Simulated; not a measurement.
Structures of ZnPb₂: which is lowest?

Plane-wave DFT with scalar-relativistic PAW potentials, cutoff 420 eV, Γ-centred meshes chosen by cell and gap, Gaussian smearing with energies taken to zero width. Every cell was relaxed (cell and atoms) in a run of its own, within the symmetry of its start. Functional: PBE.

Relaxed structures (starts from databases or built by putting these elements on another compound's sites):
A. I4/mmm, 3 atoms in the computed cell, a = 3.535 Å, c = 12.934 Å; sites (symmetry × multiplicity) Zn 4/mmm × 2, Pb 4mm × 4; start: built
B. P4/mmm, 3 atoms in the computed cell, a = 4.939 Å, c = 3.603 Å; sites (symmetry × multiplicity) Zn 4/mmm × 1, Pb mmm. × 2; start: built
C. P6/mmm, 3 atoms in the computed cell, a = 5.494 Å, c = 3.272 Å; sites (symmetry × multiplicity) Zn 6/mmm × 1, Pb -6m2 × 2; start: built

Problem. Rank them by energy. Could pressure change the order?

Solution.
| structure | group | E − E(lowest) (meV/atom) | V (Å³/atom) | gap on mesh (eV) |
| --- | --- | --- | --- | --- |
| A | I4/mmm | 0.0 | 26.93 | 0.00 |
| B | P4/mmm | 71 | 29.30 | 0.00 |
| C | P6/mmm | 156 | 28.51 | 0.00 |

A is lowest, 71 meV/atom under B. The lowest is also the densest of these, so pressure wouldn't bring one of the others in at first order. Other structures may lie lower than all of these, and vibrations aren't counted.

Spin-orbit coupling is left out, which matters for the bands of heavy elements. For Tl, Pb and Bi spin-orbit coupling shifts energies too.

Run times: 3 timed runs behind this (PBE cell relaxation; inputs of 3 atoms) took 72 s to 4.8 min of wall time each, on one thread of AMD EPYC 7R43 (Zen 3) or Intel Xeon Platinum 8488C (Sapphire Rapids). Launch command: `dft run input.yaml --threads 1 --pin off --max-ram 2560MiB --backend cpu --events-out ev --progress --plain --runs-dir out`. The hosts were shared with other jobs. The program was a development build.
